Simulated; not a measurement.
**Property card for Hg$_{2}$O**

These are results of DFT PBE, scalar-relativistic, plane waves, PAW, not measurements.

Plane waves to 420 eV, a k mesh through Γ of 20×20×20 on the computed 3-atom cell and Gaussian smearing (0.10 eV); no spin polarisation.

The structure is relaxed at this level of theory with its symmetry kept, and needn't be the ground state of this composition.

Space group I4/mmm (No. 139), tetragonal, a = 3.090 Å, c = 10.674 Å. Hg has 4 O at 2.65 Å and 9 Hg at 3.00–3.20 Å; around O lie 8 Hg at 2.65 Å and 4 O at 3.09 Å.

| Property | Result |
| --- | --- |
| Volume per atom | 16.98 Å³ |
| Formation energy from the elements' standard states (uncorrected) | +0.187 eV/atom |
| Kohn–Sham band gap | none (metal) |
| Density of states at the Fermi level | 0.7 states/eV per cell |
| Orbital (Löwdin) character within 0.5 eV of the Fermi level | Hg 6s 50 %, O 2p 35 %, unprojected 9 % |
| Bader charge by site (e) | Hg (2 in the cell) 0.45, O (1 in the cell) -0.89 |

Spin-orbit coupling is left out, which matters for the bands of heavy elements.

The cell was found from a structure generator's guess, not taken from experiment. Löwdin shares on free-atom orbitals overweight diffuse shells.

Wall-clock times with 3 atoms in the input, where recorded: PBE single point, 2.2 min; PBE cell relaxation, 4.5 min. They ran on one thread of Arm Neoverse V1. The times give a sense of scale, and aren't a controlled comparison. The hosts were shared, so the times are rough. The program was a development build.
